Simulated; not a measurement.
**Charge transition levels of a Ga vacancy next to a N vacancy in wurtzite GaN**

Supercell of 94 atoms (a = 9.548 Å, b = 11.025 Å, c = 10.371 Å, α = 90.00°, β = 90.00°, γ = 90.00°), the single k point (¼, ¼, ¼) without its symmetry partners, the program with PAW and plane waves, without spin–orbit coupling. Each charge state was relaxed with PBEsol; other functionals are single points on PBEsol atoms; where several starts ran, each row takes the lowest. The valence top and gap of the host come from its small cell on a dense mesh, with the band extrema sought between the mesh points, lined up by the mean potential. Energies hold the monopole and alignment terms (assumed dielectric constant 9.5) and put the Fermi level at the host's valence top.

PBEsol (host gap 1.87 eV):

```tsv
charge	energy less that of q = +1 (eV)	moment (μB)	nearest atoms to the placed atom or the middle of the vacant sites (Å)
+1	0.000	1.0	N 2.53, N 2.56, N 2.58, Ga 2.76
0	0.544	2.0	Ga 2.36, Ga 2.37, Ga 2.38, N 2.60
−1	1.110	1.0	Ga 2.35, Ga 2.36, Ga 2.36, N 2.55
```

Q: Where do the PBEsol transition levels lie? A level (q/q′) is [E(q′) − E(q)]/(q − q′).

A: Among the charges computed, from the valence top: (+1/0) at 0.54 eV; (0/−1) at 0.57 eV.

r²SCAN (host gap 2.35 eV):

```tsv
charge	energy less that of q = +1 (eV)	moment (μB)	nearest atoms to the placed atom or the middle of the vacant sites (Å)
+1	0.000	1.0	N 2.53, N 2.56, N 2.58, Ga 2.76
0	0.496	2.0	Ga 2.36, Ga 2.37, Ga 2.38, N 2.60
−1	1.359	1.0	Ga 2.35, Ga 2.36, Ga 2.36, N 2.55
```

Q: Where do the r²SCAN transition levels lie? A level (q/q′) is [E(q′) − E(q)]/(q − q′).

A: Among the charges computed, from the valence top: (+1/0) at 0.50 eV; (0/−1) at 0.86 eV.

Semilocal functionals tend to spread a hole or an electron that a hybrid traps.

Each state relaxed from few starts and may have missed a lower structure; the structure can change with the charge, also beyond the atoms listed.

The alignment term reaches 0.39 eV here, and the levels are uncertain by a good part of that.

Two levels within 0.05 eV of each other coincide within the errors.

Both functionals put the two levels in the lower half of their gaps, but they differ on the neutral state: it has no resolved stability range in PBEsol, whereas r²SCAN gives it a window between 0.50 and 0.86 eV. r²SCAN may favour the neutral state through stronger exchange, since that state carries the largest moment.

The main structural change comes with the first added electron. The nearest Ga distance to the middle of the divacancy falls from 2.76 to 2.36 Å, then barely changes with the second. This suggests that Ga dangling bonds combine into an occupied bonding orbital across the vacant sites. Simple ionic counting would instead fill the N dangling bonds and leave those on Ga empty, giving a closed-shell neutral divacancy. The moment of 2.0 μB points to holes remaining in N-derived states, though the moments alone don't fix how the electrons divide between Ga and N. Without more negative charge states, the calculation doesn't establish which charge the divacancy takes in n-type GaN.

Wall time of the runs, where recorded: r2SCAN single point (6 runs, 4 to 96 atoms), 2.1 to 43 s each on 2 to 8 threads, plus one NVIDIA GB200 or GB300 GPU for 4 of the runs; PBEsol relaxation (3 runs, 94 atoms), 6.7 to 12 s each on one NVIDIA GB200 GPU, with 8 threads; PBEsol single point (3 runs, 4 to 96 atoms), 2 to 21 s each on 2 to 8 threads, plus one NVIDIA GB300 GPU for one of the runs. They ran on 2 to 8 threads of Arm Neoverse V2 (where recorded), plus one NVIDIA GB200 or GB300 GPU for 8 of the runs. This isn't a like-for-like benchmark. Some machines were shared, and the program was a development build.
